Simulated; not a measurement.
Method: DFT PBE, scalar-relativistic, plane waves, PAW. All cells share a 420 eV cutoff and Γ-centred k meshes spaced at most about 0.3 Å⁻¹ (about 0.25 or finer for metals, 2π included). Collinear spin in cells that started with moments and kept them past the coarse steps, no spin elsewhere.

Each of these unrelaxed guesses is relaxed in cell and atoms within its symmetry. A guess keeps its type if space group and coordination stay and the shape of the cell changes little (axis ratios within about 15 %, angles within 6°); the volume may change.

1. TiAsSe3 (collinear spin from parallel moments)

```
CELL_PARAMETERS angstrom
5.05438 0.00000 0.00000
0.00000 5.05438 0.00000
0.00000 0.00000 5.05438
ATOMIC_POSITIONS crystal
Ti 0.50000 0.50000 0.50000
As 0.00000 0.00000 0.00000
Se 0.50000 0.50000 0.00000
Se 0.00000 0.50000 0.50000
Se 0.50000 0.00000 0.50000
```

2. LaAl6B

```
CELL_PARAMETERS angstrom
3.78010 2.18244 2.62939
-3.78010 2.18244 2.62939
0.00000 -4.36488 2.62939
ATOMIC_POSITIONS crystal
La 0.00000 0.00000 0.00000
Al 0.71600 0.78900 0.10300
Al 0.10300 0.71600 0.78900
Al 0.78900 0.10300 0.71600
Al 0.28400 0.21100 0.89700
Al 0.89700 0.28400 0.21100
Al 0.21100 0.89700 0.28400
B 0.50000 0.50000 0.50000
```

3. Sn3PN

```
CELL_PARAMETERS angstrom
4.69424 0.00000 0.00000
0.00000 4.69424 0.00000
0.00000 0.00000 4.69424
ATOMIC_POSITIONS crystal
Sn 0.00000 0.50000 0.50000
Sn 0.50000 0.50000 0.00000
Sn 0.50000 0.00000 0.50000
P 0.00000 0.00000 0.00000
N 0.50000 0.50000 0.50000
```

Q: Which guesses survive the relaxation?

A: Guesses 1 and 3 keep their type. Symmetry leaves only the cell edge free in guess 1 and guess 3, so these can't change.

| guess | kept | start group | end group | V start (Å³/atom) | V end | b/a and c/a, end over start | nearest neighbours start | nearest neighbours end |
| --- | --- | --- | --- | --- | --- | --- | --- | --- |
| 1 | yes | Pm-3m | Pm-3m | 25.8 | 23.7 | 1.00, 1.00 | As 12, Se 2, Ti 6 | As 12, Se 2, Ti 6 |
| 2 | no | R-3 | R-3 | 16.3 | 18.4 | 1.00, 0.74 | Al 1, B 6, La 6 | Al 1, B 6, La 14 |
| 3 | yes | Pm-3m | Pm-3m | 20.7 | 22.0 | 1.00, 1.00 | N 6, P 12, Sn 2 | N 6, P 12, Sn 2 |

Neighbours count within 15 % of an atom's shortest distance; end groups are read at 0.02 Å (0.05 Å in metals).

Cells relaxed within their symmetry can be saddle points.

Run times: 3 of the runs behind this (PBE cell relaxation; inputs of 5 to 8 atoms) took 20 s to 3.1 min of wall time each, on one thread of Arm Neoverse V1 or Arm Neoverse V2. Launch command: `dft run input.yaml --threads 1 --pin off --max-ram 2560MiB --backend cpu --events-out ev --progress --plain --runs-dir out`. The hosts were shared, so the times are rough. The program was a development build.
